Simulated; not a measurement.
All numbers below come from DFT PBE, scalar-relativistic, plane waves, PAW. All cells share a 420 eV cutoff and Γ-centred k meshes spaced at most about 0.3 Å⁻¹ (about 0.25 or finer for metals, 2π included). No spin polarisation.

These are static total energies at zero pressure.

Two relaxed structures of Ca₂Ge₂N:

A.

Space group P-3m1 (No. 164). a = 3.798 Å, b = 3.798 Å, c = 8.273 Å, α = 90.00°, β = 90.00°, γ = 120.00°
```
atom  site  symmetry       x       y       z
  Ca    2d       3m.  0.3333  0.6667  0.6461
  Ge    2d       3m.  0.6667  0.3333  0.9319
   N    1b      -3m.  0.0000  0.0000  0.5000
```

B.

Space group Cmmm (No. 65). a = 4.133 Å, b = 12.008 Å, c = 4.189 Å, α = 90.00°, β = 90.00°, γ = 90.00°
```csv
atom,site,symmetry,x,y,z
Ca,4i,m2m,0.0000,0.6314,0.0000
Ge,4j,m2m,0.0000,0.8300,0.5000
N,2d,mmm,0.0000,0.0000,0.5000
```

Question: Which form is favoured at zero pressure, and by what margin per atom?

Answer: A is lower, by 0.55 eV/atom. A has space group P-3m1 (No. 164), 20.7 Å³/atom and no gap on its mesh; B has space group Cmmm (No. 65), 20.8 Å³/atom and no gap. Counting Ge or N atoms around Ca (for each partner element, those within 1.25 times its shortest distance or 1.15 times the sum of covalent radii, where it is the nearest in units of that sum or under 1.3), A has Ca 7 and B has Ca 6. A holds Ge–Ge nets (shortest 2.47 Å); in B the shortest Ge–Ge distance is 2.82 Å, near bonding range too. Both come from invented guesses.

A magnetic state wasn't ruled out in cells without spin, among them P-3m1, Cmmm. Cells relaxed within their symmetry can be saddle points.
